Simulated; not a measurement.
# OH on Pb(111): change of the work function

Aim: the work function of Pb(111) at several coverages of OH (fcc site), and the dipole that each adsorbate carries.

Program: an electronic-structure code. Level of theory: plane-wave DFT, PBE-D3(BJ), built-in PAW. Results are calculated unless marked as measured.

Most raw output is cut from this account.

## Step 1: Starting point

The cell holds 4 atoms: 4 Pb. Cell: a = 3.500 Å, b = 3.500 Å, c = 26.574 Å, α = 90.0°, β = 90.0°, γ = 60.0°. Vacuum lies along c.

## Step 2: The clean slab

The bare slab comes first, as the zero from which every change is counted. The two lowest layers are held at bulk places and the upper ones relax. The dipole correction removes the false field that a one-sided slab makes across the periodic vacuum, so each face gets a flat vacuum level of its own.

Input file input.yaml:

```yaml
crystal:
  lattice:
    - [3.5001785669, 0.0, 0.0]
    - [1.7500892834, 3.0312435567, 0.0]
    - [0.0, 0.0, 26.5736514975]
  atoms:
    - { symbol: Pb, position: [0.0, 0.0, 0.3386813438] }
    - { symbol: Pb, position: [0.3333333333, 0.3333333333, 0.4462271146] }
    - { symbol: Pb, position: [0.6666666667, 0.6666666667, 0.5537728854] }
    - { symbol: Pb, position: [0.0, 0.0, 0.6613186562] }
kpoints:
  mp_grid: { grid: [10, 10, 1] }
hamiltonian:
  xc: pbe
  dispersion: d3bj
scf:
  occupations: { method: fermi_dirac, width: 0.1 }
  convergence: { dr2_threshold: 1.0e-08 }
efield:
  axis: 3
  dipole_correction: true
  ramp_position: 0.97
  ramp_width: 0.06
relax:
  f_tol: 0.02
  max_steps: 60
  constraints: [{ sites: [0, 1] }]
output:
  write_potential: true
  write_density: true
  volumetric_format: npy
```

Run with:

```bash
dft run input.yaml --threads 4 --pin off --max-ram 12288MiB --backend cpu --events-out ev --progress --plain --runs-dir out
```

It took 8 s on 4 threads of Arm Neoverse V2, shared host; peak memory 0.57 GiB.

Step by step:

| step | energy less that of the first step (eV) | largest force component (eV/Å) |
| --- | --- | --- |
| 1 | 0.0000 | 0.1746 |
| 2 | -0.0065 | 0.0287 |
| 3 | -0.0066 | 0.0021 |

Forces are held to the 6 operations that the run works with; a distortion that breaks them can't arise in this run.

The atoms that moved most (Å):

| atom | dx | dy | dz | length |
| --- | --- | --- | --- | --- |
| Pb4 | 0.000 | 0.000 | -0.043 | 0.043 |
| Pb3 | 0.000 | 0.000 | 0.043 | 0.043 |

Final coordinates:

```xyz
4
Lattice="3.5002 0.0000 0.0000 1.7501 3.0312 0.0000 0.0000 0.0000 26.5737" Properties=species:S:1:pos:R:3
Pb    0.0000    0.0000    9.0000
Pb    1.7501    1.0104   11.8579
Pb    3.5002    2.0208   14.7585
Pb    0.0000    0.0000   17.5303
```

Numbers from this step:

```
energy at zero smearing   : -47626.5757 eV
work function, upper face : 3.774 eV
dipole along the normal   : -6.22e-4 e·Å
```

Running mean over 2.858 Å of the planar mean; the ramp of the sawtooth is left out. The electron's electrostatic potential energy less the Fermi level by z:

z (Å), electron's electrostatic potential energy less the Fermi level (eV) and a bar from the least value:
```
        4       3.76 ##############################
        5       3.75 ##############################
        6       3.61 #############################
        7       1.93 ########################
        8      -3.18 #########
        9      -5.37 ##
       10      -5.48 #
       11      -5.50 #
       12      -5.48 #
       13      -5.30 ##
       14      -5.37 ##
       15      -5.57 #
       16      -5.95 
       17      -5.65 #
       18      -4.96 ###
       19      -0.71 ################
       20       3.22 ############################
       21       3.72 ##############################
       22       3.77 ##############################
       23       3.77 ##############################
```

The relaxation took 3 steps and lowered the energy by 0.0066 eV; the largest force on the free atoms ends at 0.0021 eV/Å.

The work function of the upper face is 3.77 eV.

## Step 3: The covered slab, k-mesh 5×5×1, coverage 0.25 ML

System of this step: OH/Pb(111). The cell holds 18 atoms: 16 Pb, 1 O and 1 H. Cell: a = 7.000 Å, b = 7.000 Å, c = 28.151 Å, α = 90.0°, β = 90.0°, γ = 60.0°. Vacuum lies along c.

The clean slab as it ended is repeated in the plane and the adsorbate is set on one face; the cell's size fixes the coverage, and the k-mesh shrinks with it to keep the sampling density about even. Adsorbate and upper layers relax, since the dipole depends on the height.

Input file input.yaml:

```yaml
crystal:
  lattice:
    - [7.0003571338, 1.0e-10, 0.0]
    - [3.5001785668, 6.0624871134, 0.0]
    - [0.0, 0.0, 28.1511403637]
  atoms:
    - { symbol: Pb, position: [0.0, 0.0, 0.3197028569] }
    - { symbol: Pb, position: [0.1666666667, 0.1666666667, 0.4212221487] }
    - { symbol: Pb, position: [0.3333333333, 0.3333333333, 0.5242585774] }
    - { symbol: Pb, position: [0.0, 0.0, 0.6227215079] }
    - { symbol: Pb, position: [0.0, 0.5, 0.3197028569] }
    - { symbol: Pb, position: [0.1666666667, 0.6666666667, 0.4212221487] }
    - { symbol: Pb, position: [0.3333333333, 0.8333333333, 0.5242585774] }
    - { symbol: Pb, position: [0.0, 0.5, 0.6227215079] }
    - { symbol: Pb, position: [0.5, 0.0, 0.3197028569] }
    - { symbol: Pb, position: [0.6666666667, 0.1666666667, 0.4212221487] }
    - { symbol: Pb, position: [0.8333333333, 0.3333333333, 0.5242585774] }
    - { symbol: Pb, position: [0.5, 0.0, 0.6227215079] }
    - { symbol: Pb, position: [0.5, 0.5, 0.3197028569] }
    - { symbol: Pb, position: [0.6666666667, 0.6666666667, 0.4212221487] }
    - { symbol: Pb, position: [0.8333333333, 0.8333333333, 0.5242585774] }
    - { symbol: Pb, position: [0.5, 0.5, 0.6227215079] }
    - { symbol: O, position: [0.1666666667, 0.1666666667, 0.6454850542] }
    - { symbol: H, position: [0.1666666667, 0.1666666667, 0.6802971431] }
kpoints:
  mp_grid: { grid: [5, 5, 1] }
hamiltonian:
  xc: pbe
  dispersion: d3bj
scf:
  occupations: { method: fermi_dirac, width: 0.1 }
  convergence: { dr2_threshold: 1.0e-08 }
efield:
  axis: 3
  dipole_correction: true
  ramp_position: 0.97
  ramp_width: 0.06
relax:
  f_tol: 0.02
  max_steps: 60
  constraints: [{ sites: [0, 1, 4, 5, 8, 9, 12, 13] }]
output:
  bader: true
  dos: { projected: true, e_range: [-8, 4] }
  write_potential: true
  write_density: true
  volumetric_format: npy
  elf: true
```

Run time: 3.4 min. Hardware: 4 threads; peak memory 3.5 GiB.

This run has no spin polarisation although its electron count is odd.

Step by step:

| step | energy less that of the first step (eV) | largest force component (eV/Å) |
| --- | --- | --- |
| 1 | 0.0000 | 3.7233 |
| 2 | -1.3393 | 1.1193 |
| 3 | -1.6124 | 0.4991 |
| 4 | -1.7764 | 0.2890 |
| 5 | -1.8425 | 0.2634 |
| 6 | -1.8615 | 0.2081 |
| 7 | -1.8623 | 0.0147 |

The run keeps the 6 symmetry operations that it works with, so distortions that break them were not tested.

The atoms that moved most (Å):

| atom | dx | dy | dz | length |
| --- | --- | --- | --- | --- |
| O17 | 0.000 | 0.000 | 0.858 | 0.858 |
| H18 | 0.000 | 0.000 | 0.854 | 0.854 |
| Pb15 | 0.000 | 0.000 | -0.122 | 0.122 |
| Pb12 | 0.046 | -0.026 | 0.029 | 0.060 |
| Pb8 | 0.000 | 0.053 | 0.029 | 0.060 |
| Pb4 | -0.046 | -0.026 | 0.029 | 0.060 |
| Pb11 | -0.006 | 0.004 | 0.014 | 0.015 |
| Pb3 | 0.006 | 0.004 | 0.014 | 0.015 |

The relaxed structure:

```cif
data_structure
_symmetry_space_group_name_H-M 'P 1'
_symmetry_Int_Tables_number 1
_cell_length_a 7.0004
_cell_length_b 7.0004
_cell_length_c 28.1511
_cell_angle_alpha 90.000
_cell_angle_beta 90.000
_cell_angle_gamma 60.000
_cell_volume 1194.72
loop_
_atom_site_label
_atom_site_type_symbol
_atom_site_fract_x
_atom_site_fract_y
_atom_site_fract_z
_atom_site_occupancy
Pb1 Pb 0.00000 0.00000 0.31970 1
Pb2 Pb 0.16667 0.16667 0.42122 1
Pb3 Pb 0.33392 0.33392 0.52474 1
Pb4 Pb 0.99566 0.99566 0.62374 1
Pb5 Pb 0.00000 0.50000 0.31970 1
Pb6 Pb 0.16667 0.66667 0.42122 1
Pb7 Pb 0.33392 0.83217 0.52474 1
Pb8 Pb 0.99566 0.50867 0.62374 1
Pb9 Pb 0.50000 0.00000 0.31970 1
Pb10 Pb 0.66667 0.16667 0.42122 1
Pb11 Pb 0.83217 0.33392 0.52474 1
Pb12 Pb 0.50867 0.99566 0.62374 1
Pb13 Pb 0.50000 0.50000 0.31970 1
Pb14 Pb 0.66667 0.66667 0.42122 1
Pb15 Pb 0.83333 0.83333 0.51992 1
Pb16 Pb 0.50000 0.50000 0.62268 1
O17 O 0.16667 0.16667 0.67597 1
H18 H 0.16667 0.16667 0.71063 1
```

Numbers from this step:

| Item | Value |
| --- | --- |
| energy at zero smearing | -191089.2817 eV |
| work function, upper face | 3.380 eV |
| work function, lower face | 3.753 eV |
| dipole along the normal | 0.08764 e·Å |
| step between the vacuum levels | -0.3737 eV |

Running mean over 2.858 Å of the planar mean; the ramp of the sawtooth is left out. Electron's electrostatic potential energy less the Fermi level against z:

| z (Å) | electron's electrostatic potential energy less the Fermi level (eV) |
| --- | --- |
| 4 | 3.75 |
| 5 | 3.74 |
| 6 | 3.60 |
| 7 | 1.92 |
| 8 | -3.20 |
| 9 | -5.38 |
| 10 | -5.49 |
| 11 | -5.51 |
| 12 | -5.50 |
| 13 | -5.41 |
| 14 | -5.43 |
| 15 | -5.55 |
| 16 | -5.79 |
| 17 | -5.68 |
| 18 | -5.44 |
| 19 | -1.48 |
| 20 | 2.45 |
| 21 | 3.23 |
| 22 | 3.37 |
| 23 | 3.38 |
| 24 | 3.38 |
| 25 | 3.38 |

The density of states has structure finer than the step of the table below, so its rows give means over 0.25 eV, whole bins alone (the curve runs from -8 to 1.98 eV). Peaks (eV: height): -7.430: 24.2, -7.310: 23.4, -6.830: 48.7, -3.820: 41.8, -2.140: 23.7, 1.680: 23.6, 1.830: 48.7.

The density of states by energy, zero at the Fermi level; means over each step:

energy (eV), density of states (states/eV a cell) and a bar:
```
    -7.75        6.0 #########
    -7.50       10.0 ###############
    -7.25       12.1 ##################
    -7.00       10.3 ################
    -6.75        7.8 ############
    -6.50        1.5 ##
    -6.25        6.4 ##########
    -6.00        0.0 
    -5.75        0.0 
    -5.50        0.0 
    -5.25        0.0 
    -5.00        0.0 
    -4.75        0.0 
    -4.50        0.0 
    -4.25        0.0 
    -4.00        2.0 ###
    -3.75       10.2 ###############
    -3.50        6.3 #########
    -3.25        4.3 ######
    -3.00        4.4 #######
    -2.75        7.9 ############
    -2.50       12.3 ##################
    -2.25       13.5 ####################
    -2.00       13.1 ####################
    -1.75       11.5 #################
    -1.50       10.2 ###############
    -1.25        8.6 #############
    -1.00        7.2 ###########
    -0.75        8.8 #############
    -0.50       10.9 ################
    -0.25        6.6 ##########
     0.00        8.0 ############
     0.25        7.9 ############
     0.50       10.4 ################
     0.75        9.3 ##############
     1.00       10.6 ################
     1.25       12.3 ##################
     1.50       11.1 #################
     1.75       19.9 ##############################
```

Projected DOS per atom over height of the atomic layer and energy from the Fermi level. Layers: Pb4 Pb4 Pb4 Pb4 O H from below.

Ten even steps from '0' (0.0 states/eV) to '9' (4.7 states/eV), each cell a mean:
```
111100
111100
101100
100100
100000
101100
100100
111100
111100
111100
011000
000010
000090
000000
000000
000000
000000
000000
000030
111000
111100
111100
```
Columns: height of the atomic layer (Å) from 9 to 20.0 (not evenly spaced); rows upwards: energy from the Fermi level (eV) from -7.96 to 1.95.

ELF in the ca plane at fractional y = 0.167, with atoms of Pb and O and H within 0.2 Å of it. It is the smooth field of the valence electrons, not physical close to the nuclei.

Ten even steps from '0' (0.00) to '9' (0.98), each cell a mean:
```
22221123333322333332111000000000000000000000
22211123343322333433200000000000000000000000
33322123333322233333210000000000000000000000
34433222333221223333210000000000000000000000
32243212222211122332210000000000000000000000
10033321111111112222110000000000000000000000
00034321111111112222110000000000000000000000
21243212222211122222210000000000000000000000
44433222333221223333210000000000000000000000
33332123333322233333210000000000000000000000
22211123343322333433210000000000000000000000
22221123333322333332111000000000000000000000
33332123333322233211343211000000000000000000
33343212222221222114776554200000000000000000
10133311221111111026877898510000000000000000
00034321111111110037637999620000000000000000
10133321121111110027867898510000000000000000
33343212222211221114786554200000000000000000
33332123333322233211354211000000000000000000
```
Columns run along c (16.0 Å, from fractional 0.41 to 0.98 of the cell), rows up along a (7.0 Å). Atoms in or near the plane, at fractional coordinates: Pb at (0.42, 0.17), Pb at (0.42, 0.67), O at (0.68, 0.17), H at (0.71, 0.17).

Valence density in the ca plane at fractional y = 0.167, with atoms of Pb and O and H within 0.2 Å of it. It is the smooth field of the valence electrons, not physical close to the nuclei.

Ten steps, logarithmic in the rise over the least value, from '0' (0.00 × 1e0 e/Å³) to '9' (8.60 × 1e0 e/Å³), each cell a mean:
```
11122211112344321223332111000000000000000000
11111111112344322223432110000000000000000000
11122221112333321223332100000000000000000000
12345542111222211122222100000000000000000000
12468764211121111111221100000000000000000000
13589975211111111111111000000000000000000000
13589975211111111111111000000000000000000000
12478864211111111111111100000000000000000000
12345542111222211122222100000000000000000000
11223321112333321123332100000000000000000000
11111111112344322223432110000000000000000000
11112211112344321223332110000000000000000000
11233332112233221122322222100000000000000000
12356653211222111111223454321000000000000000
13579874211111111111124787642000000000000000
13589975211111110011125898763100000000000000
13579974211111111111124788652000000000000000
12457653211122111111123455321000000000000000
11234432112233221122222222100000000000000000
```
Columns run along c (16.0 Å, from fractional 0.37 to 0.93 of the cell), rows up along a (7.0 Å). Atoms in or near the plane, at fractional coordinates: Pb at (0.42, 0.17), Pb at (0.42, 0.67), O at (0.68, 0.17), H at (0.71, 0.17).

Electrostatic potential energy in the ca plane at fractional y = 0.167, with atoms of Pb and O and H within 0.2 Å of it. With pseudopotentials it is smooth inside the atoms' cores, unlike the true potential.

Ten even steps from '0' (-37 eV) to '9' (6 eV), each cell a mean:
```
99998899998766789987678999999999999999999999
99999999998755789987568999999999999999999999
99988889998877889987778999999999999999999999
99853368999888899998889999999999999999999999
98510016899999999999999999999999999999999999
97202204899999999999999999999999999999999999
97202204899999999999999999999999999999999999
98400016899999999999999999999999999999999999
99752258999888899998889999999999999999999999
99988889998877889987778999999999999999999999
99999999998755789987568999999999999999999999
99999999998766789987678999999999999999999999
99876689999877899988889999999999999999999999
98731137999988999999899878999999999999999999
98301005899999999999998312558999999999999999
97203203899999999999997100006999999999999999
98301104899999999999998301447999999999999999
98620037999999999999999867999999999999999999
99876678999888899998889999999999999999999999
```
Columns run along c (16.0 Å, from fractional 0.37 to 0.93 of the cell; values clipped at the 3rd and 97th percentile), rows up along a (7.0 Å). Atoms in or near the plane, at fractional coordinates: Pb at (0.42, 0.17), Pb at (0.42, 0.67), O at (0.68, 0.17), H at (0.71, 0.17).

The relaxation took 7 steps and lowered the energy by 1.9 eV; the largest force on the free atoms ends at 0.015 eV/Å.

By hand: a sheet of dipoles makes a step −p/(ε₀A) in the electron's potential. With e/ε₀ = 180.95 V·Å, p = 0.08764 e·Å and A = 42.44 Å², that is −180.95 × (0.08764) / 42.44 = -0.374 eV, and the two vacuum levels of the run differ by -0.374 eV.

The covered face has 3.38 eV, -0.39 eV against the clean one; the bare back face has moved by -0.01 eV, a measure of how thin the slab is.

## Step 4: Adsorbate added, k-mesh 5×5×1, coverage 0.5 ML

System of this step: OH/Pb(111). The cell holds 20 atoms: 16 Pb, 2 O and 2 H. Its edges and angles: a = 7.000 Å, b = 7.000 Å, c = 28.151 Å, α = 90.0°, β = 90.0°, γ = 60.0°. Vacuum lies along c.

Another coverage, to see how the dipoles act on each other as their distance changes.

input.yaml, as its differences from that of step 3:

```diff
@@ -23,3 +23,5 @@
     - { symbol: O, position: [0.1666666667, 0.1666666667, 0.6454850542] }
+    - { symbol: O, position: [0.6666666667, 0.1666666667, 0.6454850542] }
     - { symbol: H, position: [0.1666666667, 0.1666666667, 0.6802971431] }
+    - { symbol: H, position: [0.6666666667, 0.1666666667, 0.6802971431] }
 kpoints:
@@ -47,2 +49 @@
   volumetric_format: npy
-  elf: true
```

The job ended after 10 min (4 threads; peak memory 4.1 GiB).

Relaxation path:

| step | energy less that of the first step (eV) | largest force component (eV/Å) |
| --- | --- | --- |
| 1 | 0.0000 | 3.9583 |
| 2 | -2.5555 | 1.6400 |
| 3 | -3.5204 | 0.6412 |
| 4 | -3.8795 | 0.4527 |
| 5 | -4.0261 | 0.2720 |
| 6 | -4.0927 | 0.0571 |
| 7 | -4.0987 | 0.0471 |
| 8 | -4.1018 | 0.0112 |
| 9 | -4.1025 | 0.0178 |
| 10 | -4.1018 | 0.0753 |
| 11 | -4.1027 | 0.0228 |
| 12 | -4.1027 | 0.0173 |

Relaxation step 10 was tried and not accepted.

The run keeps the 4 symmetry operations that it works with, so distortions that break them were not tested.

The atoms that moved most (Å):

| atom | dx | dy | dz | length |
| --- | --- | --- | --- | --- |
| O18 | 0.000 | 0.037 | 0.950 | 0.951 |
| O17 | 0.000 | 0.037 | 0.950 | 0.951 |
| H20 | 0.000 | 0.001 | 0.945 | 0.945 |
| H19 | 0.000 | 0.001 | 0.945 | 0.945 |
| Pb4 | 0.000 | 0.027 | 0.125 | 0.128 |
| Pb12 | 0.000 | 0.027 | 0.125 | 0.128 |
| Pb16 | 0.000 | 0.110 | 0.020 | 0.112 |
| Pb8 | 0.000 | 0.110 | 0.020 | 0.112 |

Final coordinates:

```cif
data_structure
_symmetry_space_group_name_H-M 'P 1'
_symmetry_Int_Tables_number 1
_cell_length_a 7.0004
_cell_length_b 7.0004
_cell_length_c 28.1511
_cell_angle_alpha 90.000
_cell_angle_beta 90.000
_cell_angle_gamma 60.000
_cell_volume 1194.72
loop_
_atom_site_label
_atom_site_type_symbol
_atom_site_fract_x
_atom_site_fract_y
_atom_site_fract_z
_atom_site_occupancy
Pb1 Pb 0.00000 0.00000 0.31970 1
Pb2 Pb 0.16667 0.16667 0.42122 1
Pb3 Pb 0.33153 0.33694 0.52547 1
Pb4 Pb 0.99776 0.00448 0.62718 1
Pb5 Pb 0.00000 0.50000 0.31970 1
Pb6 Pb 0.16667 0.66667 0.42122 1
Pb7 Pb 0.33286 0.83429 0.52063 1
Pb8 Pb 0.99092 0.51815 0.62344 1
Pb9 Pb 0.50000 0.00000 0.31970 1
Pb10 Pb 0.66667 0.16667 0.42122 1
Pb11 Pb 0.83153 0.33694 0.52547 1
Pb12 Pb 0.49776 0.00448 0.62718 1
Pb13 Pb 0.50000 0.50000 0.31970 1
Pb14 Pb 0.66667 0.66667 0.42122 1
Pb15 Pb 0.83286 0.83429 0.52063 1
Pb16 Pb 0.49092 0.51815 0.62344 1
O17 O 0.16364 0.17273 0.67923 1
O18 O 0.66364 0.17273 0.67923 1
H19 H 0.16661 0.16678 0.71385 1
H20 H 0.66661 0.16678 0.71385 1
```

This step gave:

* energy at zero smearing: -191672.3048 eV
* work function, upper face: 3.086 eV
* work function, lower face: 3.782 eV
* dipole along the normal: 0.1633 e·Å
* step between the vacuum levels: -0.6962 eV

The density of states has structure finer than the step of the table below, so its rows give means over 0.5 eV, whole bins alone (the curve runs from -8 to 1.98 eV). Peaks (eV: height): -7.58: 25.4, -6.86: 25.5, -6.59: 18.7, -3.76: 21.8, -0.60: 22.8, 0.03: 21.0, 0.39: 19.1.

Table of density of states by energy, zero at the Fermi level; means over each step:

| energy (eV) | density of states (states/eV a cell) |
| --- | --- |
| -7.5 | 10.5 |
| -7.0 | 9.43 |
| -6.5 | 5.93 |
| -6.0 | 1.97 |
| -5.5 | 0 |
| -5.0 | 0 |
| -4.5 | 0.0107 |
| -4.0 | 6.22 |
| -3.5 | 9.99 |
| -3.0 | 5.10 |
| -2.5 | 10.4 |
| -2.0 | 11.9 |
| -1.5 | 10.3 |
| -1.0 | 7.43 |
| -0.5 | 9.08 |
| 0.0 | 7.58 |
| 0.5 | 9.60 |
| 1.0 | 9.76 |
| 1.5 | 11.7 |

Projected DOS per atom over height of the atomic layer and energy from the Fermi level. Layers: Pb4 Pb4 Pb4 Pb4 O2 H2 from below.

Values in states/eV, 22 rows by 6 columns, each cell a mean:
```
0.88 0.82 0.72 0.76 0.12 0.04
0.74 0.70 0.64 0.61 0.10 0.04
0.80 0.44 0.50 0.59 0.12 0.01
0.63 0.42 0.45 0.58 0.12 0.01
0.55 0.47 0.47 0.44 0.11 0.01
0.69 0.46 0.54 0.53 0.19 0.01
0.47 0.32 0.42 0.53 0.17 0.01
0.66 0.64 0.59 0.45 0.16 0.00
0.80 0.80 0.82 0.47 0.25 0.00
0.73 0.86 0.82 0.35 0.30 0.00
0.35 0.48 0.34 0.19 0.30 0.00
0.21 0.32 0.20 0.21 1.89 0.00
0.03 0.09 0.25 0.50 3.04 0.01
0.01 0.02 0.08 0.26 1.10 0.00
0.00 0.00 0.00 0.00 0.00 0.00
0.00 0.00 0.00 0.00 0.00 0.00
0.00 0.00 0.00 0.00 0.00 0.00
0.00 0.01 0.03 0.13 0.45 0.09
0.03 0.08 0.19 0.51 1.33 0.23
0.68 0.70 0.51 0.16 0.29 0.05
0.82 0.61 0.68 0.35 0.35 0.05
0.55 0.57 0.54 0.58 0.32 0.04
```
Columns: height of the atomic layer (Å) from 9 to 20.1 (not evenly spaced); rows upwards: energy from the Fermi level (eV) from -7.96 to 1.95.

The relaxation took 12 steps and lowered the energy by 4.1 eV; the largest force on the free atoms ends at 0.017 eV/Å.

The covered face has 3.09 eV, -0.69 eV against the clean one; the bare back face has moved by +0.02 eV, a measure of how thin the slab is.

(Part 1 of 2 ends here.)

[Logs are printed without paths, hosts, clocks, repeated set-up lines and the standing remarks that a program may print on its own settings, such as how far it seeks lower states.]

[Hosts, paths, dates, database ids (printed as entryN), source tags and the programs' standing remarks are cut or masked in the printed files.]

[Maps of the electrostatic potential energy from the program leave out the sawtooth potential of an applied field or a dipole correction, so their vacuum need not be flat; planar profiles and work functions include it.]

[The density of states shown here was stored with 400 of the rows of the run's finer table, so its peaks can read low, often by over a quarter, or be missed, and its means over a window can be off by a tenth or more.]
